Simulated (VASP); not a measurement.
# SnSe₂: relaxed cell and band gap, by functional and dispersion

SnSe₂, P-3m1 (no. 164), 3 atoms in the cell.

| Functional | Dispersion | Volume (Å³/atom) | Change from the starting volume (fraction) | Gap, path and mesh (eV) |
|---|---|---|---|---|
| SCAN | D3(BJ) | 26.67 | 0.037 | 0.94 |
| Opt(MS+rVV10) | in the functional | 27.71 | 0.077 | 1.09 |
| PBE+rVV10L | in the functional | 27.08 | 0.053 | 0.59 |
| PBE | dDsC | 26.77 | 0.041 | 0.63 |

Limits: Spin-orbit coupling is left out, and with elements this heavy it changes the gap.

## Input of the first row

INCAR.step1:
```
PREC = Accurate ; ENCUT = 600
EDIFF = 1E-5 ; ISMEAR = 0
SIGMA = 0.02 ; LREAL = False
LASPH = True ; GGA_COMPAT = False
ALGO = Normal ; NELM = 150
ISIF = 2 ; LWAVE = True
LCHARG = False ; GGA = PE
KPAR = 4
```

INCAR.step2:
```
PREC = Accurate ; ENCUT = 600
EDIFF = 1E-7 ; ISMEAR = 0
SIGMA = 0.02 ; LREAL = False
LASPH = True ; GGA_COMPAT = False
ALGO = Normal ; NELM = 150
ISIF = 3 ; LWAVE = False
LCHARG = False ; METAGGA = SCAN
IVDW = 12 ; LMIXTAU = True
IBRION = 2 ; EDIFFG = -0.002
NSW = 60 ; ISTART = 1
KPAR = 4
```

INCAR.step3, as INCAR.step2 but for:
```
- NSW = 60
- ISTART = 1
+ NSW = 40
```

INCAR.step4, as INCAR.step3 but for:
```
- ISIF = 3
- IBRION = 2
- EDIFFG = -0.002
- NSW = 40
+ ISIF = 2
+ NBANDS = 20
```

KPOINTS:
```
k-points
0
Gamma
  6 6 3
```

KPOINTS_OPT:
```
path GMKGALHA,LM,KH
8
line-mode
reciprocal
 0.0000000000  0.0000000000  0.0000000000  G
 0.5000000000  0.0000000000  0.0000000000  M

 0.5000000000  0.0000000000  0.0000000000  M
 0.3333333333  0.3333333333  0.0000000000  K

 0.3333333333  0.3333333333  0.0000000000  K
 0.0000000000  0.0000000000  0.0000000000  G

 0.0000000000  0.0000000000  0.0000000000  G
 0.0000000000  0.0000000000  0.5000000000  A

 0.0000000000  0.0000000000  0.5000000000  A
 0.5000000000  0.0000000000  0.5000000000  L

 0.5000000000  0.0000000000  0.5000000000  L
 0.3333333333  0.3333333333  0.5000000000  H

 0.3333333333  0.3333333333  0.5000000000  H
 0.0000000000  0.0000000000  0.5000000000  A

 0.5000000000  0.0000000000  0.5000000000  L
 0.5000000000  0.0000000000  0.0000000000  M

 0.3333333333  0.3333333333  0.0000000000  K
 0.3333333333  0.3333333333  0.5000000000  H
```

POSCAR.step1:
```
SnSe2
1.0
    3.8110000000      0.0000000000      0.0000000000
   -1.9055000000      3.3004228138      0.0000000000
    0.0000000000      0.0000000000      6.1360000000
Sn Se
1 2
Direct
    0.0000000000      0.0000000000      0.0000000000
    0.6666666667      0.3333333333      0.7510000000
    0.3333333333      0.6666666667      0.2490000000
```

Commands (each step's output is kept before the next begins):
```
cat potpaw_PBE.64/Sn_d/POTCAR potpaw_PBE.64/Se/POTCAR > POTCAR
cp INCAR.step1 INCAR
cp POSCAR.step1 POSCAR
mpirun -np 4 vasp_std > vasp.out
cp INCAR.step2 INCAR
mpirun -np 4 vasp_std > vasp.out
cp CONTCAR POSCAR
rm WAVECAR CHG
cp INCAR.step3 INCAR
mpirun -np 4 vasp_std > vasp.out
cp CONTCAR POSCAR
rm WAVECAR CHG
cp INCAR.step4 INCAR
mpirun -np 4 vasp_std > vasp.out
```

Changes of row 2 against the first:
```
(steps 2 and 3 and 4)
- METAGGA = SCAN
- IVDW = 12
+ XC = MS2
+ XC1_P1 = 0.2501
+ XC1_P2 = 0.3916
+ XC1_P3 = 0.9104
+ LUSE_VDW = True
+ BPARAM = 26.26
```

VASP 6.6.1 took 574 s on 4 cores (Intel Xeon Platinum 8488C (Sapphire Rapids)), a shared host.
